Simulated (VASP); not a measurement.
# Li: equation of state in the RPA

Li, Im-3m (no. 229), 1 atom in the cell. PBE, RPA total energies; PAW potentials Li_sv_GW (PBE set).

k mesh of the exchange step: 8 × 8 × 8; Volumes (share of the given one): 0.92, 0.96, 1, 1.04, 1.08.

## Input

INCAR.step1:
```
  ALGO = Normal
  EDIFF = 1E-8
  ENCUT = 450
  GGA = PE
  ISMEAR = 0
  KPAR = 16
  LASPH = True
  LCHARG = False
  LREAL = False
  LWAVE = True
  PREC = Accurate
  SIGMA = 0.1
```

INCAR.step2, as INCAR.step1 but for:
```
- ALGO = Normal
- LWAVE = True
+ AEXX = 1.0
+ AGGAC = 0.0
+ ALDAC = 0.0
+ ALGO = Eigenval
+ LHFCALC = True
+ LWAVE = False
+ NELM = 1
+ PRECFOCK = Fast
```

INCAR.step3:
```
  ALGO = ACFDT
  EDIFF = 1E-8
  ENCUT = 450
  ESF_SPLINES = True
  GGA = PE
  ISMEAR = 0
  LASPH = True
  LCHARG = False
  LREAL = False
  LWAVE = False
  NOMEGA = 16
  PREC = Accurate
  PRECFOCK = Fast
  SIGMA = 0.1
```

KPOINTS:
```
k-points
0
Gamma
  8 8 8
```

POSCAR.step1:
```
Li
1.0
   -1.7065529839      1.7065529839      1.7065529839
    1.7065529839     -1.7065529839      1.7065529839
    1.7065529839      1.7065529839     -1.7065529839
Li
1
Direct
    0.0000000000      0.0000000000      0.0000000000
```

POSCAR.step4:
```
Li
1.0
   -1.7309356065      1.7309356065      1.7309356065
    1.7309356065     -1.7309356065      1.7309356065
    1.7309356065      1.7309356065     -1.7309356065
Li
1
Direct
    0.0000000000      0.0000000000      0.0000000000
```

POSCAR.step7:
```
Li
1.0
   -1.7546500000      1.7546500000      1.7546500000
    1.7546500000     -1.7546500000      1.7546500000
    1.7546500000      1.7546500000     -1.7546500000
Li
1
Direct
    0.0000000000      0.0000000000      0.0000000000
```

POSCAR.step10:
```
Li
1.0
   -1.7777401479      1.7777401479      1.7777401479
    1.7777401479     -1.7777401479      1.7777401479
    1.7777401479      1.7777401479     -1.7777401479
Li
1
Direct
    0.0000000000      0.0000000000      0.0000000000
```

POSCAR.step13:
```
Li
1.0
   -1.8002455769      1.8002455769      1.8002455769
    1.8002455769     -1.8002455769      1.8002455769
    1.8002455769      1.8002455769     -1.8002455769
Li
1
Direct
    0.0000000000      0.0000000000      0.0000000000
```

Commands (each step's output is kept before the next begins):
```
cat potpaw_PBE.64/Li_sv_GW/POTCAR > POTCAR
cp INCAR.step1 INCAR
cp POSCAR.step1 POSCAR
mpirun -np 16 vasp_std > vasp.out
cp INCAR.step2 INCAR
mpirun -np 16 vasp_std > vasp.out
rm WAVECAR CHG
cp INCAR.step3 INCAR
mpirun -np 16 vasp_std > vasp.out
rm WAVECAR CHG
cp INCAR.step1 INCAR
cp POSCAR.step4 POSCAR
mpirun -np 16 vasp_std > vasp.out
cp INCAR.step2 INCAR
mpirun -np 16 vasp_std > vasp.out
rm WAVECAR CHG
cp INCAR.step3 INCAR
mpirun -np 16 vasp_std > vasp.out
rm WAVECAR CHG
cp INCAR.step1 INCAR
cp POSCAR.step7 POSCAR
mpirun -np 16 vasp_std > vasp.out
cp INCAR.step2 INCAR
mpirun -np 16 vasp_std > vasp.out
rm WAVECAR CHG
cp INCAR.step3 INCAR
mpirun -np 16 vasp_std > vasp.out
rm WAVECAR CHG
cp INCAR.step1 INCAR
cp POSCAR.step10 POSCAR
mpirun -np 16 vasp_std > vasp.out
cp INCAR.step2 INCAR
mpirun -np 16 vasp_std > vasp.out
rm WAVECAR CHG
cp INCAR.step3 INCAR
mpirun -np 16 vasp_std > vasp.out
rm WAVECAR CHG
cp INCAR.step1 INCAR
cp POSCAR.step13 POSCAR
mpirun -np 16 vasp_std > vasp.out
cp INCAR.step2 INCAR
mpirun -np 16 vasp_std > vasp.out
rm WAVECAR CHG
cp INCAR.step3 INCAR
mpirun -np 16 vasp_std > vasp.out
```

## Result

- RPA volume at rest (Å³/atom): 20.39
- RPA bulk modulus (GPa): 19
- PBE volume at rest (Å³/atom): 20.45
- PBE bulk modulus (GPa): 17
- Exact exchange without correlation: volume at rest (Å³/atom): 25.25
- Exact exchange without correlation: bulk modulus (GPa): 6

Energy against volume (meV/atom, each curve from its lowest point):

| Volume (Å³/atom) | PBE | Exact exchange, no correlation | RPA total |
|---|---|---|---|
| 19.88 | 0.8 | 36.3 | 0.6 |
| 20.74 | 0 | 21.6 | 0 |
| 21.61 | 3.1 | 11.5 | 3.7 |
| 22.47 | 8.4 | 4.3 | 9.5 |
| 23.34 | 15.9 | 0 | 17.6 |

Limits: The exact-exchange minimum lies beyond the computed volumes, so it's extrapolated.

VASP 6.6.1 took 1162 s on 16 cores (Intel Xeon 6975P-C (Granite Rapids)), a shared host.
